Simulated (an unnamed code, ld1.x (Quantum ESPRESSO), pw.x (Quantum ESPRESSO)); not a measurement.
# What a changed setting does to a pw.x run (fcc Nb)

Potential: PAW, ld1.x (Quantum ESPRESSO) 7.5, LDA (PW92); core [Ar] 3d10, reference 4s2 4p6 4d4 5s1 5p0; waves: 4s (bound): rcut 1.70, rcutus 2.20 bohr; 5s (bound): rcut 1.70, rcutus 2.20 bohr; 4p (bound): rcut 1.75, rcutus 1.90 bohr; 5p (bound, empty): rcut 1.75, rcutus 1.90 bohr; 4d (bound): rcut 1.40, rcutus 1.50 bohr; 4d channel at 2.65 Ry: rcut 1.40, rcutus 1.50 bohr; local part: all-electron potential smoothed inside 2.05 bohr (lloc = -2); core correction: Bessel-smoothed model core, default radius (core density twice the valence density); augmentation: PSQ, inside the norm-conserving radii.

The reference run (k-mesh 14³, cutoffs 70/560 Ry, Fermi–Dirac 0.01 Ry, mixing_beta 0.4, conv_thr 1e-9, no spin) gives 1.74 GPa at 17.697 Å³/atom, where all-electron LAPW gives 0.54 GPa. This run, with its own iteration cap, changes conv_thr to 1.0, a wrong or extreme entry chosen on purpose.

```
&control
  calculation='scf', prefix='x', pseudo_dir='./', outdir='./tmp', tstress=.true., disk_io='none'
/
&system
  ibrav=0, nat=1, ntyp=1, ecutwfc=70, ecutrho=560, nbnd=14,
  occupations='smearing', smearing='fd', degauss=0.01
/
&electrons
  conv_thr=1, mixing_beta=0.4, electron_maxstep=70
/
ATOMIC_SPECIES
Nb 1.0 Nb.UPF
CELL_PARAMETERS angstrom
  0.00000000 2.06834613 2.06834613
  2.06834613 0.00000000 2.06834613
  2.06834613 2.06834613 0.00000000
ATOMIC_POSITIONS crystal
Nb 0.0000 0.0000 0.0000
K_POINTS automatic
14 14 14 0 0 0
```

```bash
pw.x < Nb.scf.in > Nb.scf.out
```

Task: How does the run end?

Result: It converges in 1 iterations; the free energy moves by +361.6 meV/atom and the pressure by +14.82 GPa. The result is not a property of the crystal.

```
Message from routine setup:
     using ibrav=0 with symmetry is DISCOURAGED, use correct ibrav instead
     lattice parameter (alat)  =       5.5276  a.u.
     unit-cell volume          =     119.4253 (a.u.)^3
     number of electrons       =        13.00
     number of Kohn-Sham states=           14
     kinetic-energy cutoff     =      70.0000  Ry
     charge density cutoff     =     560.0000  Ry
     scf convergence threshold =      1.0E+00
     Exchange-correlation= SLA  PW   NOGX NOGC
     number of k points=   104  Fermi-Dirac smearing, width (Ry)=  0.0100
     iteration #  1     ecut=    70.00 Ry     beta= 0.40
     the Fermi energy is    18.9037 ev
!    total energy              =    -326.04019950 Ry
     estimated scf accuracy    <       0.08992012 Ry
     smearing contrib. (-TS)   =      -0.00587300 Ry
     The total energy is F=E-TS. E is the sum of the following terms:
     one-electron contribution =     -11.70229805 Ry
     hartree contribution      =      14.46347051 Ry
     xc contribution           =     -70.85366406 Ry
     ewald contribution        =     -99.11991004 Ry
     one-center paw contrib.   =    -158.82192487 Ry
     convergence has been achieved in   1 iterations
          total   stress  (Ry/bohr**3)                   (kbar)     P=      165.56
     Message from routine punch:
     Nothing written, as per user request (disk_io='none')
```

The run took about 7.6 s on one core of a shared host (Neoverse-V1, 32 threads, 126 GiB, load 17).
